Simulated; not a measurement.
# ThOsSi in the BaPtSb-type structure

Level of theory: DFT, LDA, scalar-relativistic, no spin polarisation; plane waves to 420 eV with PAW datasets, Γ-centred 8×8×8 mesh, 0.05 eV Gaussian smearing. The datasets are the program's generated set soft_2.

```
CELL_PARAMETERS angstrom
4.13749 0.00000 0.00000
-2.06875 3.58318 0.00000
0.00000 0.00000 4.05364
ATOMIC_POSITIONS crystal
Th 0.00000 0.00000 0.00000
Os 0.66667 0.33333 0.50000
Si 0.33333 0.66667 0.50000
```

The structure was built from a prototype; whether the compound forms in it isn't claimed.

The cell is relaxed to zero pressure at this level.

The cell has space group P-6m2 (read at 0.01 Å). In it the stress is 0.08, 0.08, -0.04, 0.00, 0.00, 0.00 GPa, so the shape isn't fully relaxed, and the largest force component 0.000 eV/Å. Each change below starts from this cell, without further relaxation. Stress is in GPa, positive in compression, in the order xx, yy, zz, yz, xz, xy; energies are counted from the cell above and are free energies with the smearing's entropy, which match forces and stress in a metal.

Task: One atom was moved along a Cartesian axis, and these forces appeared. Which atom, and about how far?
| atom | Fx (eV/Å) | Fy | Fz |
| --- | --- | --- | --- |
| Th1 | 0.172 | 0.007 | 0.000 |
| Os2 | 0.474 | -0.034 | 0.000 |
| Si3 | -0.645 | 0.027 | 0.000 |

Result: Atom 3 (Si) is moved by 0.05 Å along x; the energy changes by 16.0 meV per cell.

Task: What stress follows from an engineering strain of 3 % in zz, atoms carried along?

Result: -3.27, -3.27, -4.92, 0.00, 0.00, 0.00 GPa; the energy changes by 28.5 meV per cell.
The change of the stress over the strain gives a clamped-atom stiffness of about 163 GPa for this component, a secant value that lies under the elastic constant in tension and over it in compression, by several per cent for each per cent of strain.
In a harmonic crystal the energy would rise by V(½Cε² − σ₀ε), with σ₀ the stress of the unstrained cell, = 27.9 meV, which matches.

Spin–orbit coupling, which matters for such heavy elements, is left out.

Timing: 3 timed runs behind this (LDA single point; inputs of 3 atoms) took 1.9 to 6.4 s of wall time each, on 4 threads (processor not recorded). The program was a development build.
